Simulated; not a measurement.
**Calculated with an electronic-structure code: Tl3SbS3, settings compared**

The input file (plane waves):

```yaml
crystal:
  lattice:
    - [6.107656, 0.0, 0.0]
    - [-1.670172, 5.874857, 0.0]
    - [-1.670172, -2.21117, 5.442859]
  atoms:
    - { symbol: Tl, position: [0.9957, 0.9957, 0.6088] }
    - { symbol: Tl, position: [0.6088, 0.9957, 0.9957] }
    - { symbol: Tl, position: [0.9957, 0.6088, 0.9957] }
    - { symbol: Sb, position: [0.4458, 0.4458, 0.4458] }
    - { symbol: S, position: [0.431, 0.431, 0.067] }
    - { symbol: S, position: [0.067, 0.431, 0.431] }
    - { symbol: S, position: [0.431, 0.067, 0.431] }
  symmetry: { tolerance: 0.0003 }
kpoints:
  mp_grid: { grid: [4, 4, 4], shift: [0, 0, 0] }
magnetization:
  spin_polarized: false
scf:
  occupations: { method: gaussian, width: 0.0107 }
hamiltonian:
  pseudopotentials: { kind: paw }
  xc: pbe
basis:
  ecutwfc: 420
output:
  forces: true
  stress: true
  eigenvalues: true
relax:
  max_steps: 40
  cell: {}
```

The command:

```bash
dft run input.yaml --threads 1 --pin off --max-ram 2560MiB --backend cpu --events-out ev --progress --plain --runs-dir out
```

Origin of the cell: a known structure type with other elements, at an estimated volume, so it need not be a known compound.

Output of this run (shortened):

```
SCF iter   1: F=—  HF=-43524.750120 eV  Δρ=1.32e-3  dr2=3.34e-3
SCF iter   2: F=—  HF=-43524.748182 eV  Δρ=6.83e-4  dr2=8.05e-4  defer=27
SCF iter   3: F=—  HF=-43524.748571 eV  Δρ=2.49e-4  dr2=1.13e-4  defer=27
SCF iter   4: F=—  HF=-43524.748659 eV  Δρ=8.17e-5  dr2=1.48e-5  defer=27
SCF iter   5: F=—  HF=-43524.748593 eV  Δρ=1.96e-5  dr2=1.04e-6  defer=27
SCF iter   6: F=-43524.748594 eV  HF=-43524.748594 eV  Δρ=4.81e-6  dr2=6.14e-8
relax step   1: F+E_penalty+E_count = -43524.748594 eV  Δ(F+E_penalty+E_count) = +0.000e0 eV  max|allowed force component| = 2.774e0 eV/Å  Δτ_max = 0.0000 Å  P = +5.885 GPa  Ω = 195.299 Å³  ( […]
relax step   2: F+E_penalty+E_count = -43525.500225 eV  Δ(F+E_penalty+E_count) = -7.516e-1 eV  max|allowed force component| = 1.652e-1 eV/Å  Δτ_max = 0.1153 Å  P = +0.212 GPa  Ω = 205.381 Å³ […]
relax step   3: F+E_penalty+E_count = -43525.532605 eV  Δ(F+E_penalty+E_count) = -3.238e-2 eV  max|allowed force component| = 8.705e-2 eV/Å  Δτ_max = 0.0421 Å  P = +0.069 GPa  Ω = 207.448 Å³ […]
relax step   4: F+E_penalty+E_count = -43525.545637 eV  Δ(F+E_penalty+E_count) = -1.303e-2 eV  max|allowed force component| = 8.435e-2 eV/Å  Δτ_max = 0.0960 Å  P = +0.153 GPa  Ω = 211.906 Å³ […]
relax step   5: F+E_penalty+E_count = -43525.550674 eV  Δ(F+E_penalty+E_count) = -5.038e-3 eV  max|allowed force component| = 4.750e-2 eV/Å  Δτ_max = 0.0276 Å  P = -0.220 GPa  Ω = 216.999 Å³ […]
relax step   6: F+E_penalty+E_count = -43525.555226 eV  Δ(F+E_penalty+E_count) = -4.552e-3 eV  max|allowed force component| = 3.220e-2 eV/Å  Δτ_max = 0.0221 Å  P = -0.086 GPa  Ω = 214.073 Å³ […]
relax step   7: F+E_penalty+E_count = -43525.556910 eV  Δ(F+E_penalty+E_count) = -1.684e-3 eV  max|allowed force component| = 6.954e-3 eV/Å  Δτ_max = 0.0186 Å  P = +0.010 GPa  Ω = 212.322 Å³ […]
relax step   8: F+E_penalty+E_count = -43525.557318 eV  Δ(F+E_penalty+E_count) = -4.084e-4 eV  max|allowed force component| = 1.312e-3 eV/Å  Δτ_max = 0.0085 Å  P = +0.002 GPa  Ω = 212.622 Å³ […]
relax step   9: F+E_penalty+E_count = -43525.560106 eV  Δ(F+E_penalty+E_count) = -2.788e-3 eV  max|allowed force component| = 1.526e-3 eV/Å  Δτ_max = 0.0000 Å  P = -0.004 GPa  Ω = 212.622 Å³  stress off target by 1.54e-2 GPa […]
SCF 9 converged in 6 iterations: F = -43525.560106 eV  dr2 = 1.21e-11
basis re-selected at this cell: Δ(F+E_penalty+E_count) = -2.788e-3 eV, ΔP = -0.006 GPa vs the last step (what re-selecting the basis moved, of the pressure what is left beyond the Pulay corre […]
SCF converged after 6 iterations
Free energy (F): -43525.560106 eV
Harris-Foulkes:  -43525.560106 eV  (|F-HF|=2.91e-11)
Internal energy: -43525.560106 eV  (E = F + TS)
E sigma→0 (E₀):  -43525.560106 eV
Fermi energy:    6.454554 eV
--- Per-component energies (eV) ---
  E_band       = -328.643935
  E_kinetic    = 1519.479956
  E_local      = -5453.746973  (includes V_loc(G=0)·N_el)
  E_nonlocal   = 1401.521925
  E_hartree    = 2153.406404
  E_xc         = -1120.862062
  E_vxc        = -782.319906  (∫ρ·V_xc dr)
  E_paw        = -36864.251150  (= ΣΔE_a)
  E_vpaw       = -1320.391936  (= ΣTr[D̂ρ^β])
  E_aug_tail   = 0.000103  (compensation charges beyond the density's cutoff)
  E_ewald      = -5161.108309
  E_smearing   = -0.000000  (= −TS)
  Σ components = -43525.560106   (vs F -43525.560106, Δ=0.00e0)
--- Forces (eV/Å), atoms counted from 1 ---
  atom   1  Tl     0.000532     0.000704    -0.000992
  atom   2  Tl    -0.001284     0.000188     0.000279
  atom   3  Tl     0.000532    -0.001184     0.000279
  atom   4  Sb    -0.000776    -0.001027    -0.001526
  atom   5  S      0.000225     0.000298     0.000802
  atom   6  S      0.000546     0.000389     0.000578
  atom   7  S      0.000225     0.000631     0.000578
  max |Σ_I F_I| component: 6.91e-7 eV/Å
--- Stress (GPa, compression-positive) ---
       -0.009312       0.005811       0.008634
        0.005811      -0.006008       0.011430
        0.008634       0.011430       0.003279
  P = ⅓ Tr σ = -0.0040 GPa (-0.040 kbar)
--- Relaxed structure (8 steps of the walk, 8 accepted, 1 SCFs on fresh bases) ---
  F+E_penalty+E_count = -43525.560106 eV   max|allowed force component| = 1.526e-3 eV/Å   (the final SCF, on the basis selected at the relaxed cell)
  cell:  # Å, volume = 212.6218 Å³
    - [6.207001, 0.087147, 0.129467]
    - [-1.613513, 5.994250, 0.129469]
    - [-1.613513, -2.136159, 5.602198]
  atoms:
    - { symbol: Tl, position: [1.019888, 1.019888, 0.627022] }
    - { symbol: Tl, position: [0.627022, 1.019888, 1.019888] }
    - { symbol: Tl, position: [1.019888, 0.627022, 1.019888] }
    - { symbol: Sb, position: [0.440553, 0.440553, 0.440553] }
    - { symbol: S, position: [0.417585, 0.417585, 0.032479] }
    - { symbol: S, position: [0.032479, 0.417585, 0.417585] }
    - { symbol: S, position: [0.417585, 0.032479, 0.417585] }
```

The same input was run again with these changes:

1. `magnetization` { spin_polarized: false } → { spin_polarized: true } (starts: ferro); typed moments: Tl1 3, Tl2 2, Tl3 2, Sb4 1, S5 3, S6 3, S7 1
2. `scf.algorithm` default → density_mixing
3. `scf.algorithm` default → direct_min
4. `basis.ecutrho_ratio` default → 4; `kpoints.mp_grid.grid` [4, 4, 4] → [2, 2, 2]; `scf.algorithm` default → direct_min

```csv
run,end,SCF iterations,volume (Å³/atom),max force component (eV/Å),gap on mesh (eV),moment (μB),ΔE(σ→0) (meV/atom)
base,converged,53,30.37,0.002,1.62,–,0
1,converged,74,30.37,0.001,1.62,0.00,0.00
2,converged,53,30.37,0.002,1.62,–,0.00
3,converged,50,30.37,0.001,1.62,–,0.00
4,converged,45,30.93,0.005,1.70,–,6.03
```

Energies are compared only where functional, datasets, charge and starting cell are the same.

Not properties of the system: run 4 (too coarse or loose: `kpoints.mp_grid.grid` = [2, 2, 2]).

Caveats of the base run: no spin-orbit coupling, though heavy elements are present; the relaxation held the start's symmetry, so the end may be a saddle point.

Run 1: a starting moment was lost.

The base run ran for 50 s on 1 thread of Intel(R) Xeon(R) 6975P-C (Granite Rapids), with other jobs on the host, peak memory 0.52 GiB, from the program's own first density.
